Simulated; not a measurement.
Level of theory: DFT PBE, scalar-relativistic, plane waves, PAW. All cells share a 420 eV cutoff and Γ-centred k meshes spaced about 0.3 Å⁻¹ or finer (0.25 for metals, 2π included). No spin polarisation.

These are static total energies at zero pressure.

Two relaxed structures of NaSi2P3:

A.

```xyz
6
Lattice="-1.6892 2.6555 5.7507 1.6892 -2.6555 5.7507 1.6892 2.6555 -5.7507" Properties=species:S:1:pos:R:3 pbc="T T T"
Na    0.0000    0.0000    0.0000
Si    0.0000    0.0000    7.5518
Si    0.0000    0.0000    3.9495
P     0.0000    2.6555    0.0000
P     1.6892    0.0000    2.3689
P     0.0000    2.6555    3.3817
```

B.

```xyz
6
Lattice="3.4839 0.0000 0.0000 -1.7419 3.0171 0.0000 0.0000 0.0000 9.9938" Properties=species:S:1:pos:R:3 pbc="T T T"
Na    0.0000    0.0000    0.0000
Si    0.0000    2.0114    6.5884
Si    1.7419    1.0057    3.4053
P     0.0000    2.0114    2.2253
P     1.7419    1.0057    7.7685
P     0.0000    0.0000    4.9969
```

Problem. Which would you expect to be lower, and how large is the difference?

Solution. B is lower, by 143 meV/atom. A has space group Immm (No. 71), 17.2 Å³/atom and no gap on its mesh; B has space group P-3m1 (No. 164), 17.5 Å³/atom and no gap. Counting P atoms around Na and Si (those within 1.25 times the shortest such distance or 1.15 times the sum of covalent radii; a plus sign parts nearer from farther groups), A has Na 2+4, Si 4+2 and B has Na 6, Si 3+3. Both come from trial cells of a structure search, whose lowest cell (I-4m2, 21.6 Å³/atom) lies 24 meV/atom below the lower of the two.

With atoms moved at random, B went lower on a coarse mesh, which no converged run confirmed. Other cells relaxed within their symmetry can be saddle points. Some structure types and database cells were kept out of the candidates from the start, so a known form may be missing.

Timing: 3 of the runs behind this (PBE cell relaxation; inputs of 6 atoms) took 38 s to 2.4 min of wall time each, on one thread of Intel Xeon 6975P-C (Granite Rapids). Launch command: `dft run input.yaml --threads 1 --pin off --max-ram 2560MiB --backend cpu --events-out ev --progress --plain --runs-dir out`. The hosts were shared, and the program was a development build.
